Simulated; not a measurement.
The system is PtS.

```
Pt S
1.0
     0.00000    2.66755    2.66755
     2.66755    0.00000    2.66755
     2.66755    2.66755    0.00000
Pt S
1 1
Direct
  0.50000 0.50000 0.50000
  0.00000 0.00000 0.00000
```

The cell comes from a database or a generator and needn't be the stable form of this composition.

* Program: an electronic-structure code
* Task: relaxation of cell and atoms
* Functional: PBE
* Dispersion: D3(BJ)-ATM
* Potentials or basis: built-in PAW
* Cutoff: 420 eV (not typed: the program's choice for these potentials)
* k mesh: 9 × 9 × 9
* Occupations: fermi-dirac, width 0.05 eV
* Spin: no spin polarisation

At the start: volume 18.98 Å³/atom.

Question: How do energy, volume and symmetry change on relaxing?

Answer: It ends after 6 steps and the volume is 15.66 Å³/atom (-17.5 %); space group Fm-3m (No. 225, to 0.05 Å).

The path:
| step | energy change (eV) | largest force (eV/Å) | volume (Å³) |
| --- | --- | --- | --- |
| 1 | 0.0000 | 0.0000 | 37.96 |
| 2 | -0.4650 | 0.0000 | 32.62 |
| 3 | -0.4841 | 0.0000 | 30.69 |
| 4 | -0.4907 | 0.0000 | 31.38 |
| 5 | -0.4908 | 0.0000 | 31.32 |
| 6 | -0.4891 | 0.0000 | 31.32 |

Final structure:
```
Pt S
1.0
     0.00000    2.50197    2.50197
     2.50197    0.00000    2.50197
     2.50197    2.50197    0.00000
Pt S
1 1
Direct
  0.50000 0.50000 0.50000
  0.00000 0.00000 0.00000
```

Caveat: the volume moved by over 15 %; the plane-wave basis is chosen anew once the cell has moved, so the energies of steps on either side of that aren't comparable; pairwise dispersion overbinds metals, which lowers pressure and volume.

Timing: the run behind this (2 atoms in its input) took 5.4 s on 2 threads of Arm Neoverse V1, with a peak memory of 0.31 GiB. Command: `dft run input.yaml --threads 2 --pin off --max-ram 5632MiB --backend cpu --events-out ev --progress --plain --runs-dir out`. The host was shared, and the program was a development build.
